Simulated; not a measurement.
# 3-layer 1T-CrSe2 (AA) in a perpendicular field, part 2 of 4

Wanted: the out-of-plane response of the 3-layer 1T-CrSe2 (AA). A positive field points along +c.

Plane-wave DFT, PBE+U-D3(BJ), built-in PAW.

So far. Step 2 (Relaxing the slab): The lattice constant a goes from 3.210 to 3.497 Å.

### Step 3. Single point, field 0

A sawtooth potential applies the field, turning back in the middle of the vacuum. With the dipole correction the typed value is the field outside the slab. The induced dipole is small, so the SCF threshold is tight.

The cell differs from the one that the last finished run ended in (c 63.006 → 32.108 Å).

The input, input.yaml:

```yaml
crystal:
  lattice:
    - [3.4971918744, 0.0, 0.0]
    - [-1.7485959372, 3.0286570052, 0.0]
    - [0.0, 0.0, 32.1076195103]
  atoms:
    - { symbol: Se, position: [0.6666666667, 0.3333333333, 0.2803072958], spin: -0.23 }
    - { symbol: Cr, position: [0.0, 0.0, 0.3268317832], spin: 2.79 }
    - { symbol: Se, position: [0.3333333333, 0.6666666667, 0.3727183839], spin: -0.24 }
    - { symbol: Se, position: [0.6666666667, 0.3333333333, 0.4542553299], spin: -0.23 }
    - { symbol: Cr, position: [0.0, 0.0, 0.5], spin: 2.76 }
    - { symbol: Se, position: [0.3333333333, 0.6666666667, 0.5457446701], spin: -0.23 }
    - { symbol: Se, position: [0.6666666667, 0.3333333333, 0.6272816161], spin: -0.24 }
    - { symbol: Cr, position: [0.0, 0.0, 0.6731682168], spin: 2.79 }
    - { symbol: Se, position: [0.3333333333, 0.6666666667, 0.7196927042], spin: -0.23 }
magnetization:
  spin_polarized: true
kpoints:
  mp_grid: { grid: [18, 18, 1] }
  band_path:
    path: [[0, 0, 0], [0.5, 0, 0], [0.33333333, 0.33333333, 0], [0, 0, 0]]
    npoints: 16
hamiltonian:
  xc: pbe
  dispersion: d3bj
  hubbard: { sites: [{ species: Cr, l: d, u_eff: 2.0 }] }
scf:
  occupations: { method: fermi_dirac, width: 0.05 }
  convergence: { dr2_threshold: 1.0e-10 }
efield:
  axis: 3
  dipole_correction: true
  ramp_position: 0.97
  ramp_width: 0.06
  amplitude: 0
output:
  dos: { projected: true, e_range: [-6, 5] }
  bader: true
  write_potential: true
  write_density: true
  volumetric_format: npy
  elf: true
```

Run with:

```console
$ dft run input.yaml --threads 8 --pin off --max-ram 12288MiB --backend cpu --events-out ev --progress --plain --runs-dir out
```

Numbers of over 12 decimals in the logs are rounded to 6 here.

The log of the run:

```text
[...]
Crystal: 9 atoms, lattice volume = 340.077 Å³
Basis set: ecut = 420 eV, 6617 PW (Γ)
Bands: 89, of which v1, the nominal top of the filled ones, is band 69 counted from 1 (68 counted from 0)
Symmetry: 6 space group operations
k-points: 37 of 324 (time reversal used)
[...]
Starting moments: Σ|m| = 9.74 μB on 9 of 9 sites
[...]
SCF iter   1: F=—  HF=-42955.864062 eV  |F-HF|=—  |Δ(HF+E_count)|=         —  Δρ=8.36e-2 (↑8.36e-2 ↓3.57e-2)  dr2=5.52e1  dr2_m=3.29e0  M=6.000 μB ∫|m|=7.740 μB  β_m=0.30  ethr=3.10e-3  p=0.000 e·Å  D=2.75e-13 V/Å  ΔV_dip=-0.00 eV  dr2_dipole=3.09e-7  V_vac-E_F(+/−)=4.98/4.98 eV  ⟨swp⟩=7.8  Hψ=26901  notcnv=0  defer=77
efield: sawtooth ramp at fractional position 0.9700 (set: `efield.ramp_position`, or a place that a band, a saddle search or an elastic batch's reference lends), width 0.0600; the density the first Hamiltonian is built on has a dipole p = 0.000 e·Å; the dipole correction subtracts the counter field D = 2.75e-13 V/Å, which shifts the + side's vacuum level by -0.00 eV against the − side's; the planar-averaged density in the ramp window peaks in size at 7.0e-6 e/Å³
[...]
SCF iter   2: F=—  HF=-42950.384582 eV  |F-HF|=—  |Δ(HF+E_count)|=    5.48e0  Δρ=2.74e-2 (↑2.74e-2 ↓1.69e-2)  dr2=3.62e0  dr2_m=8.99e-1  M=7.379 μB ∫|m|=10.781 μB  β_m=1.00  ethr=3.10e-3  p=-0.000 e·Å  D=-3.66e-7 V/Å  ΔV_dip=0.00 eV  dr2_dipole=1.05e-8  V_vac-E_F(+/−)=6.52/6.52 eV  ⟨swp⟩=3.1  Hψ=14405  notcnv=0  defer=795  κ⁻¹=1.0e0(r=1)
[...]
SCF iter   5: F=—  HF=-42958.123293 eV  |F-HF|=—  |Δ(HF+E_count)|=    7.29e0  Δρ=7.54e-2 (↑7.54e-2 ↓6.78e-2)  dr2=5.60e2  dr2_m=2.04e0  M=5.585 μB ∫|m|=8.466 μB  β_m=1.20  ethr=2.15e-3  p=0.001 e·Å  D=3.98e-4 V/Å  ΔV_dip=-0.01 eV  dr2_dipole=1.76e-2  V_vac-E_F(+/−)=7.60/7.61 eV  ⟨swp⟩=3.6  Hψ=12384  notcnv=0  defer=824  κ⁻¹=1.0e0(r=1)
density mixer auto → broyden: no gap read (density of states about μ 1.88 of a free-electron gas's, 88 screened modes)
SCF iter   6: F=—  HF=-42950.918730 eV  |F-HF|=—  |Δ(HF+E_count)|=    7.20e0  Δρ=7.47e-3 (↑7.47e-3 ↓5.71e-3)  dr2=9.68e-1  dr2_m=4.79e-2  M=7.162 μB ∫|m|=11.382 μB  β_m=1.20  ethr=2.15e-3  p=-0.004 e·Å  D=-2.28e-3 V/Å  ΔV_dip=0.07 eV  dr2_dipole=8.28e-2  V_vac-E_F(+/−)=5.92/5.84 eV  ⟨swp⟩=2.9  Hψ=9344  notcnv=0  defer=722  κ⁻¹=3.0e-4(r=2)
[...]
SCF iter  34: F=-42951.080066 eV  HF=-42951.080066 eV  |F-HF|=4.37e-11  |Δ(HF+E_count)|=  2.91e-11  Δρ=5.83e-8 (↑5.83e-8 ↓2.98e-8)  dr2=3.87e-11  dr2_m=1.58e-12  M=7.251 μB ∫|m|=11.325 μB  ethr=1.00e-12  p=0.000 e·Å  D=6.34e-8 V/Å  ΔV_dip=-0.00 eV  dr2_dipole=9.45e-13  V_vac-E_F(+/−)=5.86/5.86 eV  ⟨swp⟩=13.1  Hψ=23762  notcnv=0
[...]
SCF 1 converged in 34 iterations: F = -42951.080066 eV  dr2 = 3.87e-11
[...]
this state was not tested for a lower state beside it, because the mixer in use, unlike msr1, does not test its closes by its own steps (another_mixer; see scf.mixing.algorithm and scf.lower_state_search)
NSCF: frozen V_eff on 49 k-points
efield: sawtooth ramp at fractional position 0.9700 (kept from the solve that this one continues, or follows in the run), width 0.0600; the density the first Hamiltonian is built on has a dipole p = 0.000 e·Å; the dipole correction subtracts the counter field D = 6.34e-8 V/Å, which shifts the + side's vacuum level by -0.00 eV against the − side's; the planar-averaged density in the ramp window peaks in size at 6.7e-6 e/Å³
SCF converged after 34 iterations
Magnetization: 7.2506 μB (72.6253 up, 65.3747 down)
Absolute magnetization: 11.2325 μB (∫|ρ↑−ρ↓|, with the PAW one-centre terms)
[...]
Per-site moments (μB) at R_I (Å): [(-0.235402, 1.036040), (2.788228, 1.031038), (-0.244854, 1.031038), (-0.229878, 1.029931), (2.762426, 1.029931), (-0.229878, 1.029931), (-0.244854, 1.031038), (2.788229, 1.031038), (-0.235402, 1.036040)]
Free energy (F): -42951.080066 eV
[...]
Internal energy: -42951.041777 eV  (E = F + TS)
E sigma→0 (E₀):  -42951.060921 eV
Entropy (-TS):   -0.038289 eV (-4.254 meV/atom)
Fermi energy:    2.551971 eV
Dipole field:    D = -0.000001 V/Å  (p = -0.000002 e·Å, saw-weighted, corrected)
Work function:   Φ+ = 5.8592 eV   Φ− = 5.8591 eV
Levels:          The Fermi level and band energies are counted from a zero that moves with the ramp; work functions are not
[...]
--- Band table (eV; the first three rows and the last of 74) ---
  k-point 0 ↑: bands = [... 65 lower, 1.6033, 1.6064, 2.7002, 3.3299, 3.3299, 3.5523, 3.5910, 3.5910, ... 16 higher]
  k-point 1 ↑: bands = [... 65 lower, 1.5976, 1.6109, 2.4935, 3.1855, 3.3064, 3.4452, 3.4981, 3.5709, ... 16 higher]
  k-point 2 ↑: bands = [... 65 lower, 1.5276, 1.6281, 2.2153, 2.7623, 3.0696, 3.2282, 3.5017, 3.5486, ... 16 higher]
  k-point 36 ↓: bands = [... 65 lower, 1.2706, 5.6688, 5.8084, 5.8084, 5.8278, 5.8296, 5.8540, 5.8540, ... 16 higher]
Occupation matrices written to <dir>
--- Bader charges: 9 sites ---
  site symbol  charge [e]  shift [e]    m [muB]
     0     Se     -0.5522     0.0007    -0.2869
     1     Cr      1.0924     0.0014     2.9853
     2     Se     -0.5460     0.0007    -0.2852
     3     Se     -0.5335     0.0007    -0.2658
     4     Cr      1.0785     0.0015     2.9560
     5     Se     -0.5335     0.0007    -0.2658
     6     Se     -0.5460     0.0007    -0.2852
     7     Cr      1.0924     0.0014     2.9853
     8     Se     -0.5522     0.0007    -0.2869
  estimated error of the sums over rays = 6.9e-4 e
```

Wall time 39 s (8 threads of AMD EPYC 9B45 (Zen 5), shared host); peak memory 3.5 GiB.

In the SCF lines HF is the Harris–Foulkes energy and dr2 the Hartree energy of the density residual, in eV; the loop may stop once dr2 is under the threshold and the program's other checks hold. Hψ counts applications of the Hamiltonian.

Numbers from this step:

| Item | Value |
| --- | --- |
| energy at zero smearing | -42951.0609 eV |
| total moment | 7.251 μB |
| work function, upper face | 5.859 eV |
| dipole along the normal | -1.77e-6 e·Å |

Running mean over a fixed 2.5 Å (it still follows the layers) of the planar mean; the ramp of the sawtooth is left out. Electron's electrostatic potential energy less the Fermi level against z:

```tsv
z (Å)	electron's electrostatic potential energy less the Fermi level (eV)
3.5	5.86
4.0	5.86
4.5	5.86
5.0	5.86
5.5	5.85
6.0	5.82
6.5	5.70
7.0	5.12
7.5	3.64
8.0	1.83
8.5	-0.139
9.0	-2.36
9.5	-4.48
10.0	-5.37
10.5	-5.58
11.0	-5.43
11.5	-4.57
12.0	-2.54
12.5	-0.760
13.0	-0.167
13.5	-0.156
14.0	-0.684
14.5	-2.39
15.0	-4.50
15.5	-5.53
16.0	-5.78
16.5	-5.63
17.0	-4.83
17.5	-2.86
18.0	-0.946
18.5	-0.208
19.0	-0.132
19.5	-0.541
20.0	-2.09
20.5	-4.21
21.0	-5.33
21.5	-5.58
22.0	-5.46
22.5	-4.76
23.0	-2.86
23.5	-0.588
24.0	1.42
24.5	3.26
25.0	4.86
25.5	5.64
26.0	5.81
26.5	5.85
27.0	5.86
27.5	5.86
28.0	5.86
28.5	5.86
```

The density of states has structure finer than the step of the table below, so its rows give means over 0.25 eV, whole bins alone (the curve runs from -6 to 1.99 eV). Peaks (eV: height): total -4.400: 16.0, -2.550: 16.5, -1.950: 14.1, -1.560: 14.2, -1.340: 15.3, -1.150: 13.8, -1.040: 14.1; up -4.400: 12.3, -2.550: 14.5, -2.360: 8.84, -2.060: 9.17, -1.950: 9.67, -1.150: 9.18, -0.790: 8.86; down -3.160: 5.76, -2.170: 7.00, -1.810: 9.18, -1.560: 7.37, -1.480: 7.26, -1.310: 8.15, -1.040: 6.06.

Table of density of states by energy, zero at the Fermi level; means over each step; values in states/eV a cell:

```tsv
energy (eV)	total	up	down
-5.75	0	0	0
-5.50	0.288	0.288	0
-5.25	1.38	1.38	0
-5.00	2.63	2.02	0.602
-4.75	4.87	3.01	1.86
-4.50	7.36	4.71	2.65
-4.25	6.15	1.73	4.42
-4.00	7.42	4.09	3.34
-3.75	5.29	2.90	2.39
-3.50	6.96	3.95	3.00
-3.25	6.59	3.86	2.73
-3.00	7.34	4.78	2.55
-2.75	7.67	5.04	2.63
-2.50	10.7	7.81	2.89
-2.25	9.97	6.05	3.92
-2.00	11.1	6.79	4.27
-1.75	12.0	4.98	7.03
-1.50	12.1	5.38	6.72
-1.25	12.5	6.62	5.87
-1.00	10.9	6.41	4.45
-0.75	9.04	5.30	3.74
-0.50	6.98	4.68	2.30
-0.25	6.08	4.32	1.76
0.00	4.59	3.34	1.25
0.25	3.37	2.45	0.919
0.50	2.73	1.99	0.744
0.75	1.98	1.75	0.233
1.00	1.43	1.43	0
1.25	0.287	0.287	0
1.50	0.888	0.888	0
1.75	2.58	2.58	0
```

Projected DOS per atom over height of the atomic layer and energy from the Fermi level. Layers: Se Cr Se Se Cr Se Se Cr Se from below.

Values in states/eV, 22 rows by 9 columns, each cell a mean:
```
0.22 0.38 0.16 0.22 0.55 0.22 0.16 0.38 0.22
0.06 0.11 0.03 0.07 0.17 0.07 0.03 0.11 0.06
0.16 0.03 0.16 0.14 0.03 0.14 0.16 0.03 0.16
0.28 0.09 0.27 0.33 0.10 0.33 0.27 0.09 0.28
0.39 0.20 0.38 0.42 0.20 0.42 0.38 0.20 0.39
0.57 0.42 0.57 0.50 0.39 0.50 0.57 0.42 0.57
0.78 0.66 0.78 0.60 0.60 0.60 0.78 0.66 0.78
1.02 1.09 0.92 0.85 1.00 0.85 0.92 1.09 1.02
1.24 1.67 0.89 1.00 1.75 1.00 0.89 1.67 1.24
1.39 1.86 1.13 0.93 1.63 0.93 1.13 1.86 1.39
1.22 1.54 1.05 1.16 1.64 1.16 1.05 1.54 1.22
0.98 1.29 0.98 0.99 1.34 0.99 0.98 1.29 0.98
0.91 1.48 0.98 1.05 1.36 1.05 0.98 1.48 0.91
0.74 0.91 0.63 0.87 1.17 0.87 0.63 0.91 0.74
0.86 0.79 0.63 0.60 0.76 0.60 0.63 0.79 0.86
0.98 0.53 0.72 0.57 0.44 0.57 0.72 0.53 0.98
0.94 0.62 1.04 0.73 0.45 0.73 1.04 0.62 0.94
0.45 0.43 1.04 1.25 0.51 1.25 1.04 0.43 0.45
0.25 0.38 0.77 0.80 0.50 0.80 0.77 0.38 0.25
0.12 0.20 0.27 0.34 0.28 0.34 0.27 0.20 0.12
0.01 0.02 0.03 0.11 0.11 0.11 0.03 0.02 0.01
0.00 0.00 0.00 0.00 0.00 0.00 0.00 0.00 0.00
```
Columns: height of the atomic layer (Å) from 9 to 23.1 (not evenly spaced); rows upwards: energy from the Fermi level (eV) from -5.96 to 1.96.

Projected DOS per atom, spin up over height of the atomic layer and energy from the Fermi level. Layers: Se Cr Se Se Cr Se Se Cr Se from below.

Ten even steps from '0' (0.00 states/eV) to '9' (1.47 states/eV), each cell a mean:
```
121131121
000010000
101000101
101101101
111111111
222222222
343232343
362252263
391292193
282282282
272272272
373373373
394383493
152373251
242242242
221121122
333121333
122323221
122222221
011111110
000000000
000000000
```
Columns: height of the atomic layer (Å) from 9 to 23.1 (not evenly spaced); rows upwards: energy from the Fermi level (eV) from -5.96 to 1.96.

Projected DOS per atom, spin down over height of the atomic layer and energy from the Fermi level. Layers: Se Cr Se Se Cr Se Se Cr Se from below.

Ten even steps from '_' (0.00 states/eV) to '@' (0.98 states/eV), each cell a mean:
```
__________________
__________________
__________________
__________________
..__....__....__..
..__....__....__..
--__--::__::--__--
++..++==..==++..++
##::****::****::##
@@**%%**==**%%**@@
%%==##%%++%%##==%%
++..++++::++++..++
==..--++..++--..==
==..::--..--::..==
==..--::__::--..==
++..==::__::==..++
==..**==..==**..==
::..**##..##**..::
____----..----____
__________________
__________________
__________________
```
Columns: height of the atomic layer (Å) from 9 to 23.1 (not evenly spaced); rows upwards: energy from the Fermi level (eV) from -5.96 to 1.96.

Deep bands are left out, so band numbers here count from the lowest band kept and differ from the log's. The electronic bands at the labelled points (eV, zero at the Fermi level; # counts the bands kept):

```tsv
point	up #21	up #22	up #24	up #26	down #13	down #15	down #16	down #18
Γ	0.78	0.78	1.04	1.13	0.49	0.74	0.74	0.82
halfway	-0.46	-0.28	0.19	0.55	-0.94	-0.49	-0.32	-0.02
M	-1.09	-0.86	-0.77	-0.61	-1.43	-1.17	-0.89	-0.77
halfway	-1.09	-0.93	-0.76	-0.30	-1.80	-1.52	-1.48	-1.03
K	-1.31	-0.79	-0.52	-0.30	-1.96	-1.56	-1.56	-1.28
halfway	-0.79	-0.51	0.01	0.46	-1.20	-1.00	-0.83	-0.24
Γ	0.78	0.78	1.04	1.13	0.49	0.74	0.74	0.82
```

Spin density in the ca plane at fractional y = 0.000, with atoms of Cr within 0.2 Å of it.

Ten even steps from '0' (0.0 e/Å³) to '9' (3.6 e/Å³), each cell a mean:
```
00000000000000000000000365200000000000156200
00000000000000000000000011000000000000011000
00000000000000000000000000000000000000000000
00000000000000000000000000000000000000000000
00000000000000000000000000000000000000000000
00000000000000000000000000000000000000000000
00000000000000000000000000000000000000000000
00000000000000000000000133100000000000133100
00000000000000000000001498200000000000289410
```
Columns run along c (16.0 Å, from fractional 0.05 to 0.55 of the cell), rows up along a (3.5 Å). Atoms in or near the plane, at fractional coordinates: Cr at (0.33, 0.00), Cr at (0.50, 0.00).

Valence density in the ca plane at fractional y = 0.000, with atoms of Cr within 0.2 Å of it. It is the smooth field of the valence electrons, not physical close to the nuclei.

Values in e/Å³, 5 rows by 16 columns, each cell a mean:
```
 0  0  0  0  0  0  0  0  4  4  0  0  0  0  7  1
 0  0  0  0  0  0  0  0  0  0  0  0  0  0  0  0
 0  0  0  0  0  0  0  0  0  0  0  0  0  0  0  0
 0  0  0  0  0  0  0  0  1  1  0  0  0  0  1  0
 0  0  0  0  0  0  0  0  6  6  0  0  0  0 11  1
```
Columns run along c (16.0 Å, from fractional 0.05 to 0.55 of the cell), rows up along a (3.5 Å). Atoms in or near the plane, at fractional coordinates: Cr at (0.33, 0.00), Cr at (0.50, 0.00).

ELF in the ca plane at fractional y = 0.000, with atoms of Cr within 0.2 Å of it. It is the smooth field of the valence electrons, not physical close to the nuclei.

Ten even steps from '0' (0.00) to '9' (0.92), each cell a mean:
```
00000000000000000001112798511100000111599621
00000000000000000123431354224320002342245223
00000000000000001356664211357652025675311256
00000000000000013677776422577763136777522467
00000000000000024677776422577774147777522467
00000000000000013567776312467763136776421367
00000000000000001235553122245531013554122135
00000000000000000011221577312210001221377412
00000000000000000000113899621100000112699831
```
Columns run along c (16.0 Å, from fractional 0.05 to 0.55 of the cell), rows up along a (3.5 Å). Atoms in or near the plane, at fractional coordinates: Cr at (0.33, 0.00), Cr at (0.50, 0.00).

The work function of the upper face is 5.86 eV.

### Step 4. Atoms held, field 0.1 V/Å

Edit input.yaml of step 3 so:

```diff
@@ -32,8 +32,6 @@
   dipole_correction: true
-  ramp_position: 0.97
-  ramp_width: 0.06
-  amplitude: 0
+  ramp_position: 0.9657
+  ramp_width: 0.0685
+  amplitude: 0.1
 output:
-  dos: { projected: true, e_range: [-6, 5] }
-  bader: true
   write_potential: true
@@ -41,2 +39 @@
   volumetric_format: npy
-  elf: true
```

The log of the run:

```text
[...]
Crystal: 9 atoms, lattice volume = 340.077 Å³
Basis set: ecut = 420 eV, 6617 PW (Γ)
Bands: 89, of which v1, the nominal top of the filled ones, is band 69 counted from 1 (68 counted from 0)
Symmetry: 6 space group operations
k-points: 37 of 324 (time reversal used)
[...]
Starting moments: Σ|m| = 9.74 μB on 9 of 9 sites
[...]
k-point 1 ↑: bands = [... 65 lower, 1.5914, 1.6166, 2.4933, 3.1853, 3.3062, 3.4450, 3.4979, 3.5707, ... 16 higher]
  k-point 2 ↑: bands = [... 65 lower, 1.5268, 1.6284, 2.2151, 2.7621, 3.0694, 3.2280, 3.5015, 3.5484, ... 16 higher]
  k-point 36 ↓: bands = [... 65 lower, 1.2729, 5.6686, 5.8082, 5.8082, 5.8275, 5.8294, 5.8536, 5.8541, ... 16 higher]
Occupation matrices written to <dir>
[key lines of the parts left out:]
SCF converged after 35 iterations
Magnetization: 7.2506 μB (72.6253 up, 65.3747 down)
Free energy (F): -42951.084864 eV
Fermi energy:    2.551769 eV
Dipole field:    D = 0.051058 V/Å  (p = 0.095957 e·Å, saw-weighted, corrected)
```

Elapsed: 35 s, on 8 threads; peak memory 3.5 GiB.

The dipole is 0.0960 e·Å.

### Step 5. Single point, field -0.1 V/Å

Edit input.yaml of step 4 so:

```diff
@@ -34,3 +34,3 @@
   ramp_width: 0.0685
-  amplitude: 0.1
+  amplitude: -0.1
 output:
```

The log of the run:

```text
[...]
Crystal: 9 atoms, lattice volume = 340.077 Å³
Basis set: ecut = 420 eV, 6617 PW (Γ)
Bands: 89, of which v1, the nominal top of the filled ones, is band 69 counted from 1 (68 counted from 0)
Symmetry: 6 space group operations
k-points: 37 of 324 (time reversal used)
[...]
Starting moments: Σ|m| = 9.74 μB on 9 of 9 sites
[...]
k-point 1 ↑: bands = [... 65 lower, 1.5912, 1.6165, 2.4932, 3.1852, 3.3060, 3.4449, 3.4977, 3.5705, ... 16 higher]
  k-point 2 ↑: bands = [... 65 lower, 1.5267, 1.6282, 2.2149, 2.7619, 3.0693, 3.2278, 3.5013, 3.5483, ... 16 higher]
  k-point 36 ↓: bands = [... 65 lower, 1.2728, 5.6684, 5.8080, 5.8081, 5.8274, 5.8293, 5.8534, 5.8540, ... 16 higher]
Occupation matrices written to <dir>
[key lines of the parts left out:]
SCF converged after 35 iterations
Magnetization: 7.2506 μB (72.6253 up, 65.3747 down)
Free energy (F): -42951.084864 eV
Fermi energy:    2.551612 eV
Dipole field:    D = -0.051058 V/Å  (p = -0.095957 e·Å, saw-weighted, corrected)
```

The job ended after 42 s (8 threads; peak memory 3.5 GiB).

The dipole is -0.0960 e·Å.

### Step 6. Atoms held, field 0.2 V/Å

Edit input.yaml of step 5 so:

```diff
@@ -34,3 +34,3 @@
   ramp_width: 0.0685
-  amplitude: -0.1
+  amplitude: 0.2
 output:
```

The log of the run:

```text
[...]
Crystal: 9 atoms, lattice volume = 340.077 Å³
Basis set: ecut = 420 eV, 6617 PW (Γ)
Bands: 89, of which v1, the nominal top of the filled ones, is band 69 counted from 1 (68 counted from 0)
Symmetry: 6 space group operations
k-points: 37 of 324 (time reversal used)
[...]
Starting moments: Σ|m| = 9.74 μB on 9 of 9 sites
[...]
k-point 1 ↑: bands = [... 65 lower, 1.5806, 1.6256, 2.4926, 3.1845, 3.3054, 3.4443, 3.4971, 3.5698, ... 16 higher]
  k-point 2 ↑: bands = [... 65 lower, 1.5242, 1.6290, 2.2144, 2.7612, 3.0687, 3.2272, 3.5006, 3.5476, ... 16 higher]
  k-point 36 ↓: bands = [... 65 lower, 1.2747, 5.6678, 5.8074, 5.8075, 5.8265, 5.8287, 5.8525, 5.8536, ... 16 higher]
Occupation matrices written to <dir>
[key lines of the parts left out:]
SCF converged after 34 iterations
Magnetization: 7.2506 μB (72.6253 up, 65.3747 down)
Free energy (F): -42951.099258 eV
Fermi energy:    2.551001 eV
Dipole field:    D = 0.102121 V/Å  (p = 0.191925 e·Å, saw-weighted, corrected)
```

Run time: 35 s. Hardware: 8 threads; peak memory 3.5 GiB; 4.5 min of CPU time.

The dipole is 0.192 e·Å.

### Step 7. Single point, field -0.2 V/Å

Edit input.yaml of step 6 so:

```diff
@@ -34,3 +34,3 @@
   ramp_width: 0.0685
-  amplitude: 0.2
+  amplitude: -0.2
 output:
```

The log of the run:

```text
[...]
Crystal: 9 atoms, lattice volume = 340.077 Å³
Basis set: ecut = 420 eV, 6617 PW (Γ)
Bands: 89, of which v1, the nominal top of the filled ones, is band 69 counted from 1 (68 counted from 0)
Symmetry: 6 space group operations
k-points: 37 of 324 (time reversal used)
[...]
Starting moments: Σ|m| = 9.74 μB on 9 of 9 sites
[...]
k-point 1 ↑: bands = [... 65 lower, 1.5803, 1.6253, 2.4923, 3.1841, 3.3051, 3.4439, 3.4968, 3.5694, ... 16 higher]
  k-point 2 ↑: bands = [... 65 lower, 1.5239, 1.6287, 2.2141, 2.7609, 3.0684, 3.2269, 3.5003, 3.5473, ... 16 higher]
  k-point 36 ↓: bands = [... 65 lower, 1.2744, 5.6675, 5.8070, 5.8072, 5.8262, 5.8284, 5.8522, 5.8533, ... 16 higher]
Occupation matrices written to <dir>
[key lines of the parts left out:]
SCF converged after 33 iterations
Magnetization: 7.2506 μB (72.6253 up, 65.3747 down)
Free energy (F): -42951.099258 eV
Fermi energy:    2.550686 eV
Dipole field:    D = -0.102120 V/Å  (p = -0.191923 e·Å, saw-weighted, corrected)
```

The job ended after 35 s (8 threads; peak memory 3.5 GiB; 4.4 min of CPU time).

The dipole is -0.192 e·Å.

(Part 2 of 4 ends here.)

[Logs are printed without paths, hosts, clocks, repeated set-up lines and the standing remarks that a program may print on its own settings, such as how far it seeks lower states.]

[Hosts, paths, dates, database ids (printed as entryN), source tags and the programs' standing remarks are cut or masked in the printed files.]

[Maps of the electrostatic potential energy from the program leave out the sawtooth potential of an applied field or a dipole correction, so their vacuum need not be flat; planar profiles and work functions include it.]
